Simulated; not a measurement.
Calculated with an electronic-structure code: TiSe, settings compared

input.yaml:

```yaml
crystal:
  lattice:
    - [3.75141958, 0.0, 0.0]
    - [-1.87570929, 3.24882589, 0.0]
    - [0.0, 0.0, 5.48803739]
  atoms:
    - { symbol: Ti, position: [0.0, 0.0, 0.0] }
    - { symbol: Ti, position: [0.0, 0.0, 0.5] }
    - { symbol: Se, position: [0.33333, 0.66667, 0.25] }
    - { symbol: Se, position: [0.66666, 0.33333, 0.75] }
  symmetry: { tolerance: 0.0003 }
kpoints:
  mp_grid: { grid: [6, 6, 4], shift: [0, 0, 0] }
magnetization:
  spin_polarized: false
scf:
  occupations: { method: fermi_dirac }
hamiltonian:
  pseudopotentials: { kind: paw }
  xc: r2scan
  hubbard:
    projectors: all-electron-ortho-atomic
    sites: [{ species: Ti, l: d, u: 7.04, j: 0.75 }]
basis:
  ecutwfc: 500
output:
  forces: true
  stress: true
  eigenvalues: true
```

The command:

```bash
dft run input.yaml --threads 1 --pin off --max-ram 2560MiB --backend cpu --events-out ev --progress --plain --runs-dir out
```

Origin of the cell: a known structure type with other elements, at an estimated volume, so it need not be a known compound.

The smearing width isn't typed, so it takes its default of 0.1 eV.

Output of this run (shortened):

```
Warning: the atoms were moved onto the symmetric positions of the space group found under crystal.symmetry.tolerance 3.0e-4 (fractional; no operation is sought that the atoms, as they stand i […]
Ti: projections on atomic orbitals take those of the free atom [Ne] 3s2 3p6 3d2 4s2, of charge +0.00 (hamiltonian.pseudopotentials.projection_atoms); the dataset's partial waves leave at most […]
Se: projections on atomic orbitals take those of the free atom [Ar] 3d10 4s2 4p4, of charge +0.00 (hamiltonian.pseudopotentials.projection_atoms); the dataset's partial waves leave at most 2. […]
Pseudopotentials: kind: paw
Pseudopotential: Ti, paw, valence charge 12, recommended cutoff 500 eV (meta_gga), Ti.paw
Pseudopotential: Se, paw, valence charge 16, recommended cutoff 500 eV (meta_gga), Se.paw
Functional definition: r2SCAN
  exchange = r2scan_x(k0 = k0, k1 = k1, a1 = a1)
  correlation = r2scan_c
Crystal: 4 atoms, lattice volume = 66.887 Å³
Basis set: ecut = 500 eV, 1665 PW (Γ), exchange–correlation on 120×120×180 points (64 copies of the dense FFT grid, shifted against one another)
[… 10 lines left out …]
Initial density: superposition of atomic densities (chi_scale 0.1, normalization cell, long waves of neutral atoms under a Hubbard term (reshape's long-wave potential 0.00 eV rms, cloud 2.80 Å wide))
Functional: x = r2scan, c = r2scan; τ floored in thin density (d = 2e-4 eV/Å³)
SCF iter   1: F=—  HF=-15956.109493 eV  Δρ=6.14e-2  dr2=3.55e0  dr2_τ=8.55e-2
SCF iter   2: F=—  HF=-15956.370402 eV  Δρ=3.74e-2  dr2=1.19e0  dr2_τ=1.11e-2
SCF iter   3: F=—  HF=-15956.666300 eV  Δρ=1.65e-2  dr2=1.82e-1  dr2_τ=6.43e-3
SCF iter   4: F=—  HF=-15957.008128 eV  Δρ=1.38e-2  dr2=5.46e-2  dr2_τ=3.20e-3
SCF iter   5: F=—  HF=-15957.276843 eV  Δρ=1.49e-2  dr2=6.12e-2  dr2_τ=3.79e-3
[… 5 lines left out …]
SCF iter  11: F=—  HF=-15957.604885 eV  Δρ=1.17e-3  dr2=3.61e-4  dr2_τ=6.54e-5
SCF iter  12: F=—  HF=-15957.606480 eV  Δρ=2.88e-4  dr2=5.54e-5  dr2_τ=3.30e-6
SCF iter  13: F=—  HF=-15957.606466 eV  Δρ=1.50e-4  dr2=1.02e-5  dr2_τ=2.05e-7
SCF iter  14: F=—  HF=-15957.606476 eV  Δρ=3.66e-5  dr2=4.92e-7  dr2_τ=1.60e-8
SCF iter  15: F=-15957.606477 eV  HF=-15957.606477 eV  Δρ=5.41e-6  dr2=2.21e-8  dr2_τ=6.23e-10
SCF 1 converged in 15 iterations: F = -15957.606477 eV  dr2 = 2.21e-8
SCF converged after 15 iterations
Free energy (F): -15957.606477 eV
Harris-Foulkes:  -15957.606477 eV  (|F-HF|=8.47e-9)
Internal energy: -15957.546029 eV  (E = F + TS)
E sigma→0 (E₀):  -15957.576253 eV
Entropy (-TS):   -0.060447 eV (-15.112 meV/atom)
Fermi energy:    16.446833 eV
--- Per-component energies (eV) ---
  E_band       = -913.604948
  E_kinetic    = 806.006980
  E_local      = -5726.141685  (includes V_loc(G=0)·N_el)
  E_nonlocal   = -1171.913339
  E_hartree    = 2793.379030
  E_xc         = -391.820229
  E_vxc        = -488.910109  (∫ρ·V_xc dr)
  E_hubbard    = 7.500853  (on-site DFT+U / exact-exchange correction)
  E_vhub       = -2.526527  (the Hubbard potential's part of the band-sum identity)
  E_paw        = -5964.271580  (= ΣΔE_a)
  E_vpaw       = 54.871275  (= ΣTr[D̂ρ^β])
  E_aug_tail   = -0.000223  (compensation charges beyond the density's cutoff)
  E_vtau       = 28.253631  (kinetic-family band-sum trace: ∫τ·v_τ [+ j·A + Jᵃ·Aᵃ] dr)
  E_ewald      = -6306.249381
  E_core_change = -4.036455  (= ΣΔE_core)
  E_smearing   = -0.060447  (= −TS)
  Σ components = -15957.606477   (vs F -15957.606477, Δ=0.00e0)
[… 4 lines left out …]
  atom   1  Ti     0.000000     0.000000     0.000000
  atom   2  Ti     0.000000    -0.000000     0.000000
  atom   3  Se    -0.000000    -0.000000    -0.000000
  atom   4  Se     0.000000     0.000000     0.000000
  max |Σ_I F_I| component: 3.18e-18 eV/Å
--- Stress (GPa, compression-positive) ---
       32.861104      -0.000000       0.000000
       -0.000000      32.861104       0.000000
        0.000000       0.000000      44.160523
  P = ⅓ Tr σ = 36.6276 GPa (366.276 kbar)
Occupation matrices written to <dir>
```

The same input was run again with these changes:

1. `scf.lower_state_search` default → "off"; `hamiltonian.xc` r2scan → revpbe
2. `scf.mixing.preconditioner` default → local_kerker
3. `kpoints.mp_grid.shift` [0, 0, 0] → [0.5, 0.5, 0.5]; `magnetization` { spin_polarized: false } → { spin_polarized: true } (starts: small); typed moments: Ti1 0.2, Ti2 0.2, Se3 0.2, Se4 0.2
4. `hamiltonian.hubbard` { projectors: all-electron-ortho-atomic, sites: [{ species: Ti, l: d, u: 7.04, j: 0.75 }] } → { sites: [{ species: Ti, l: d, u_eff: -5.0 }] }; `scf.max_iter` default → 75

```tsv
run	end	SCF iterations	P (GPa)	max force component (eV/Å)	moment (μB)	ΔE(σ→0) (meV/atom)
base	converged	15	36.63	0.000	–	0
1	converged	14	36.95	0.000	–	–
2	converged	16	36.63	0.000	–	0.00
3	cut by time	53	–	–	–	–
4	converged	10	6.35	0.000	–	–
```

Energies are compared only where functional, datasets, charge and starting cell are the same.

Not properties of the system: run 4 (a negative U).

Caveats of the base run: no moments, though an odd count or open d shells may carry them; the given cell is far from equilibrium, with atoms too close or a volume far off; the k mesh is coarse if the cell is a metal.

Run 1: forces of this functional can be a tenth off on datasets made under PBE.

Time of the base run: 7 s on 1 thread of Intel(R) Xeon(R) 6975P-C (Granite Rapids), on a shared host, peak memory 0.65 GiB, from the program's own first density.
